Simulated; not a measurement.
## RuN: from a first guess to the relaxed wurtzite type

First guess:

```xyz
4
Lattice="3.1589 0.0000 0.0000 -1.5794 2.7356 0.0000 0.0000 0.0000 5.1489" Properties=species:S:1:pos:R:3 pbc="T T T"
Ru    0.0000    1.8238    0.0000
Ru    1.5794    0.9119    2.5745
N     0.0000    1.8238    1.9360
N     1.5794    0.9119    4.5105
```

These are results of DFT, PBE, PAW with the program's default frozen-core files, scalar-relativistic, not measurements.

Cell and atoms relax within the symmetry of the start on a 13×13×7 k mesh with 0.08 eV Fermi–Dirac smearing.

The start is built from a prototype, known or not as a phase of this compound; the cutoff is 420 eV.

**Question.** What is the pressure of the first guess?

**Answer.** 19.17 GPa.

**Question.** What does it relax to?

**Answer.** a = 3.124 Å, b = 3.124 Å, c = 5.571 Å, α = 90.00°, β = 90.00°, γ = 120.00° (conventional cell), 11.77 Å³ per atom:
```cif
data_structure
_symmetry_space_group_name_H-M 'P6_3mc'
_symmetry_Int_Tables_number 186
_cell_length_a 3.1240
_cell_length_b 3.1240
_cell_length_c 5.5707
_cell_angle_alpha 90.000
_cell_angle_beta 90.000
_cell_angle_gamma 120.000
_cell_volume 47.08
loop_
_atom_site_label
_atom_site_type_symbol
_atom_site_symmetry_multiplicity
_atom_site_Wyckoff_symbol
_atom_site_fract_x
_atom_site_fract_y
_atom_site_fract_z
_atom_site_occupancy
Ru1 Ru 2 b 0.33333 0.66667 0.00977 1
N1 N 2 b 0.33333 0.66667 0.36623 1
```

**Question.** How much energy does the relaxation release?

**Answer.** 60 meV/atom.

Timing: the run behind this (4 atoms in its input) needed 2.1 min (wall time) on one thread of Arm Neoverse N1, with a peak memory of 0.4 GiB. The command was `dft run input.yaml --threads 1 --pin off --max-ram 4096MiB --backend cpu --events-out ev --progress --plain --runs-dir out`. The host was shared, and the program was a development build.
